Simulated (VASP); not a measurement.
COH2, 4 atoms in the cell. The cell holds a molecule in a box, 4 atoms: a = 12.495 Å, b = 12.995 Å, c = 13.495 Å, α = 90.00°, β = 90.00°, γ = 90.00°. 

- Program: VASP 6.6.1
- Task: vibrations by finite differences
- Functional: PBE
- Dispersion: D3(BJ)
- Potentials or basis: VASP PAW PBE potentials, release 64 (C, O, H)
- Cutoff: 400 eV
- k mesh: 1 × 1 × 1
- Occupations: gaussian, width 0.01 eV
- Spin: no spin polarisation
- Further INCAR settings: ALGO = Normal; EDIFF = 1e-07; NBANDS = 14; ISYM = 0; IBRION = 5; POTIM = 0.015; NSW = 1

Potentials or basis: VASP PAW PBE potentials, release 64 (C, O, H).

Command:

```sh
$ cat potpaw_PBE.64/C/POTCAR potpaw_PBE.64/O/POTCAR potpaw_PBE.64/H/POTCAR > POTCAR
$ mpirun -np 1 vasp_gam > vasp.out
```

Hardware: 1 thread of Intel(R) Xeon(R) 6975P-C (Granite Rapids) (shared host).

**Question.** How long does it take, and how much memory?

**Answer.** Run time: 21 min on 1 thread of Intel(R) Xeon(R) 6975P-C (Granite Rapids), with other jobs on the host, peak memory 1.4 GiB. Counts: scf iterations 432, k points 1.
